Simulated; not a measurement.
## Structure search for MgCd₂Se₃

The calculation used DFT PBE, scalar-relativistic, plane waves, PAW. All cells share a 420 eV cutoff and Γ-centred k meshes spaced at most about 0.3 Å⁻¹ (about 0.25 or finer for metals, 2π included). No spin polarisation.

The zero of energy is the elements' standard structures at the same level; no fitted shifts are applied.

All energies are static (0 K, no zero-point motion). Only the structures computed here compete, so a lower one can exist. The k mesh leaves some 4 meV/atom of noise in the energy of each metallic cell. Kohn–Sham gaps at this level usually fall short of measured ones. The zero gap of I4/mmm may come from the functional, which often closes small gaps. The reference form of Se is held partly by dispersion forces, which this level lacks.

Invented guesses were relaxed alike, and ends that match in structure were merged. ΔE counts from the first row. Coordination counts Se atoms around Cd and Mg (those within 1.25 times the shortest such distance or 1.15 times the sum of covalent radii). The ends were matched against large subsets of the Crystallography Open Database and the Materials Project, so a missing match doesn't prove that a structure is unreported.

```
#                            reached from  type and space group  atoms  Å³/atom  coordination  ΔE (meV/atom)  gap on mesh (eV)  in databases
1  Mg and Cd ordered on zinc blende sites        P3m1 (No. 156)      6     28.8    Mg 4, Cd 4              0              0.96      no match
2    Mg and Cd ordered on rock salt sites       P-3m1 (No. 164)      6     22.7    Mg 6, Cd 6            111              0.19      no match
3    Mg and Cd ordered on rock salt sites      I4/mmm (No. 139)      6     22.8    Mg 6, Cd 6            114              0.00      no match
```

The lowest: Space group P3m1 (No. 156), trigonal, a = 4.338 Å, c = 10.596 Å. Around Mg lie 4 Se at 2.60–2.62 Å; Cd on its first site is surrounded by 4 Se at 2.67–2.68 Å; Cd on its second site has 4 Se at 2.67–2.68 Å; around Se on its first site lie 4 Cd at 2.67–2.68 Å; Se on its second site is surrounded by 1 Mg at 2.60 Å and 3 Cd at 2.67 Å; 1 more site not described. Its energy over the elements is −0.836 eV/atom. Whether it is stable depends on the other phases of the system, which aren't compared here. An observed structure of this formula, if there is one, may be missing.

```
CELL_PARAMETERS angstrom
4.33835 0.00000 0.00000
-2.16918 3.75712 0.00000
0.00000 0.00000 10.59602
ATOMIC_POSITIONS crystal
Mg 0.00000 0.00000 0.33101
Cd 0.33333 0.66667 0.00448
Cd 0.66667 0.33333 0.66394
Se 0.66667 0.33333 0.91662
Se 0.00000 0.00000 0.57620
Se 0.33333 0.66667 0.25776
```

The second: Space group P-3m1 (No. 164), trigonal, a = 4.007 Å, c = 9.813 Å. Mg is surrounded by 6 Se at 2.78 Å; Cd is surrounded by 6 Se at 2.85–2.86 Å; Se on a site of symmetry 3m has 3 Mg at 2.78 Å and 3 Cd at 2.86 Å; Se on a site of symmetry -3m is surrounded by 6 Cd at 2.85 Å. Counting Se atoms around Cd and Mg, the first has Mg 4, Cd 4 and the second has Mg 6, Cd 6. Cells relaxed within their symmetry can be saddle points. Some structure types and database cells were kept out of the candidates from the start, so a known form may be missing.
